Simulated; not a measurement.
Computed properties of Y3InN4 (ordering on wurtzite)

All numbers come from a PAW code. No magnetic order. The prototype was imposed, so other structures may be more stable.

Structure: an ordered 8-atom cell of Y3InN4 on the wurtzite lattice (Imm2) (it has left that coordination), at its r2SCAN minimum. The symmetry is Imm2 (No. 44, orthorhombic); conventional cell a = 3.930 Å, b = 9.818 Å, c = 6.874 Å, 16.58 Å³ an atom. Around In lie 5 N at 2.18–2.54 Å; around Y lie 5 N at 2.28–2.50 Å; around N lie 4 Y at 2.28–2.37 Å and 1 In at 2.54 Å; around N lie 1 In at 2.18 Å and 4 Y at 2.28–2.50 Å; around Y lie 5 N at 2.28–2.38 Å; around N lie 2 In at 2.28 Å and 3 Y at 2.38–2.41 Å.

```cif
data_structure
_symmetry_space_group_name_H-M 'Imm2'
_symmetry_Int_Tables_number 44
_cell_length_a 3.9301
_cell_length_b 9.8183
_cell_length_c 6.8739
_cell_angle_alpha 90.000
_cell_angle_beta 90.000
_cell_angle_gamma 90.000
_cell_volume 265.24
loop_
_atom_site_label
_atom_site_type_symbol
_atom_site_symmetry_multiplicity
_atom_site_Wyckoff_symbol
_atom_site_fract_x
_atom_site_fract_y
_atom_site_fract_z
_atom_site_occupancy
In1 In 2 a 0.00000 0.00000 0.34025 1
Y1 Y 4 d 0.00000 0.25500 0.66692 1
N1 N 4 d 0.00000 0.74143 0.33392 1
N2 N 2 a 0.00000 0.00000 0.65793 1
Y2 Y 2 b 0.50000 0.00000 0.82695 1
N3 N 2 b 0.50000 0.00000 0.17321 1
```

Relaxed lattice by functional, symmetry kept:
```csv
functional,k mesh,a (Å),b (Å),c (Å),volume (Å³/atom)
PBE,6×6×4,3.943,9.887,6.896,16.80
r2SCAN,6×6×6,3.930,9.818,6.874,16.58
```

Gaps on the r2SCAN cell, each the least over its mesh and the special points:
```tsv
level	k mesh	gap (eV)	kind	edges	least direct gap (eV)	rough cost
PBE	8×8×8	0.85	direct	Γ	0.85	60 core-seconds
PBE+SOC	8×8×8	0.86	direct	Γ	0.86	7 core-minutes
r2SCAN	8×8×8	1.21	direct	Γ	1.21	120 core-seconds
HSE06	4×4×4	1.81	direct	Γ	1.81	8 core-minutes
PBE0	4×4×4	2.46	direct	Γ	2.46	8 core-minutes
```
PBE, PBE+SOC: smearing of 0.02 eV; the others have fixed occupations.
Wave cutoffs: 420 eV, 500 eV (r2SCAN).
Costs come from shared machines and give only the order; PBE's includes the band path. The runs had 4 threads of Arm Neoverse V2 (shared host).

With HSE06 the gap is 1.81 eV and direct, at Γ. Spin-orbit coupling changes the PBE gap by +0.002 eV, to 0.86 eV.

r2SCAN covers 37 % of the step from PBE to HSE06, while HSE06 needs about 4 times r2SCAN's rough cost (on a coarser mesh). Spin-orbit coupling moves the least or the direct gap by up to 0.01 eV, so it can be left out where a tenth of an eV counts. Among these functionals the gap stays direct.

Only the levels marked +SOC include spin-orbit coupling.
